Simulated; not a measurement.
# Ga₂SnO under compression: one row to predict

The cell was found from a structure generator's guess, not taken from experiment.

Level of theory: DFT PBE, scalar-relativistic, plane waves, PAW. Plane waves to 420 eV, an 8×8×8 mesh through Γ for the 8-atom cell and 0.10 eV Gaussian smearing; no spin polarisation.

```yaml
crystal:
  lattice:
    - [-3.69000, 3.69000, 2.90618]
    - [3.69000, -3.69000, 2.90618]
    - [3.69000, 3.69000, -2.90618]
  atoms:
    - { symbol: Ga, position: [0.85641, 0.35641, 0.21282] }
    - { symbol: Ga, position: [0.14359, 0.64359, 0.78718] }
    - { symbol: Ga, position: [0.64359, 0.85641, 0.50000] }
    - { symbol: Ga, position: [0.35641, 0.14359, 0.50000] }
    - { symbol: Sn, position: [0.50000, 0.50000, 0.00000] }
    - { symbol: Sn, position: [0.00000, 0.00000, 0.00000] }
    - { symbol: O, position: [0.75000, 0.25000, 0.50000] }
    - { symbol: O, position: [0.25000, 0.75000, 0.50000] }
```

The cell was set to several volumes, with shape and atoms relaxed at each where symmetry leaves them free. Pressure is positive in compression, and energies count from the lowest row. No row has a gap on its mesh.

```csv
row,V (Å³/atom),P (GPa),ΔE (meV/atom)
1,17.411,9.15,59.0
2,18.005,?,?
3,18.598,3.70,12.6
4,19.192,1.66,2.9
5,19.785,0.00,0.0
6,20.379,-1.33,2.6
7,20.973,-2.40,9.6
8,21.764,-3.48,24.2
```

Problem. Find B = −V·ΔP/ΔV from rows 4 and 6 and from rows 1 and 3, and from the two its slope B′ and its value B0 at zero pressure.

Solution. Rows 4 and 6 give −(19.192 + 20.379)/2 × (-1.33 − (1.66))/(20.379 − 19.192) = 49.8 GPa at a mean pressure of 0.16 GPa. Rows 1 and 3 give −(17.411 + 18.598)/2 × (3.70 − (9.15))/(18.598 − 17.411) = 82.7 GPa at a mean pressure of 6.43 GPa. So B′ = (82.7 − 49.8)/(6.43 − (0.16)) = 5.25 and B0 = 49.8 − 5.25 × (0.16) = 49.0 GPa. A third-order Birch–Murnaghan fit to all the energies gives B0 = 49.1 GPa and B′ = 6.1.

Problem. Estimate the pressure and energy of row 2.

Solution. From row 5, V0 = 19.785 × (1 + (0.00)/49.0) = 19.785 Å³/atom. Murnaghan's form P = (B0/B′)·[(V0/V)^B′ − 1] gives (49.0/5.25) × [(19.785/18.005)^5.25 − 1] = 5.98 GPa; the computed pressure is 6.18 GPa, so the estimate is off by -0.20 GPa. The work of compression from row 3, with the mean of the two pressures, gives ΔE = 12.6 + (5.98 + 3.70)/2 × (18.598 − 18.005)/160.2 × 1000 = 30.5 meV/atom (1 eV/Å³ = 160.2 GPa); the computed value is 30.7 meV/atom.

All volumes keep the k mesh of the relaxed cell. A later test with randomly moved atoms came back to the same energy, though modes that don't fit the test's cell weren't probed.

Wall time of the runs with 8 atoms in the input, where recorded: PBE fixed-volume relaxation (7 runs), 59 to 77 s each; PBE cell relaxation (2 runs), 22 s to 2.3 min each. They ran on one thread of Intel Xeon 6975P-C (Granite Rapids). Launch command: `dft run input.yaml --threads 1 --pin off --max-ram 2560MiB --backend cpu --events-out ev --progress --plain --runs-dir out`. This isn't a like-for-like benchmark. The hosts were shared with other jobs. The program was a development build.
